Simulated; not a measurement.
Computed with DFT PBE, scalar-relativistic, plane waves, PAW. Cutoff 420 eV, Γ-centred meshes of about 0.25 Å⁻¹ or finer for metals and 0.3 Å⁻¹ for insulators (2π included), Gaussian smearing. These runs have no spin polarisation.

All energies are static (0 K, no zero-point motion).

Compare these two cells of Sc₅Mo, each relaxed at this level.

A.

```yaml
crystal:
  lattice:
    - [3.34914, 0.00000, 0.00000]
    - [0.00000, 3.34914, 0.00000]
    - [0.00000, 0.00000, 12.17213]
  atoms:
    - { symbol: Sc, position: [0.50000, 0.50000, 0.32104] }
    - { symbol: Sc, position: [0.50000, 0.50000, 0.67897] }
    - { symbol: Sc, position: [0.00000, 0.00000, 0.12814] }
    - { symbol: Sc, position: [0.00000, 0.00000, 0.87186] }
    - { symbol: Sc, position: [0.00000, 0.00000, 0.50000] }
    - { symbol: Mo, position: [0.50000, 0.50000, 0.00000] }
```

B.

```yaml
crystal:
  lattice:
    - [5.55840, 0.00000, 0.00000]
    - [-2.77920, 4.81372, 0.00000]
    - [0.00000, 0.00000, 4.94672]
  atoms:
    - { symbol: Sc, position: [0.00000, 0.68682, 0.00000] }
    - { symbol: Sc, position: [0.68682, 0.00000, 0.00000] }
    - { symbol: Sc, position: [0.31318, 0.31318, 0.00000] }
    - { symbol: Sc, position: [0.66667, 0.33333, 0.50000] }
    - { symbol: Sc, position: [0.33333, 0.66667, 0.50000] }
    - { symbol: Mo, position: [0.00000, 0.00000, 0.50000] }
```

Question: Which would you expect to be lower, and how large is the difference?

Answer: B is lower, by 21 meV/atom. A has space group P4/mmm (No. 123), 22.8 Å³/atom and no gap on its mesh; B has Sc and Mo ordered on hcp sites, space group P-62m (No. 189), 22.1 Å³/atom and no gap. Counting all near atoms (those within 1.25 times the shortest distance at each site; a plus sign parts nearer from farther groups; a slash parts the counts of unlike sites), A has Sc 12/12+1/4+9, Mo 8+4 and B has Sc 12, Mo 12. The denser one is the lower, and pressure would at first widen the difference. Even the lower one lies +0.09 eV/atom against the reference forms of the elements (uncorrected), so neither is stable at this level. Both come from trial cells of a structure search, whose lowest cell (P4/nmm, 22.9 Å³/atom) lies 56 meV/atom below the lower of the two.

The k mesh leaves some 4 meV/atom of noise in the energy of each metallic cell. Trial moments fell under 0.15 μB along the way in P4/mmm and P-62m; another start might hold them. Cells relaxed within their symmetry can be saddle points. Some candidate types were left out of the draw beforehand, so a known form may be missing.

Wall time of the runs, where recorded: PBE single point (2 runs, 6 atoms), 60 to 97 s each; PBE cell relaxation (3 runs, 6 to 12 atoms), 1.9 to 11 min each. They ran on one thread of Intel Xeon at 2.5 GHz (Skylake/Cascade Lake). Launch command: `dft run input.yaml --threads 1 --pin off --max-ram 2560MiB --backend cpu --events-out ev --progress --plain --runs-dir out`. Each time covers all that its run computed. The hosts were shared, so the times are rough. The program was a development build.
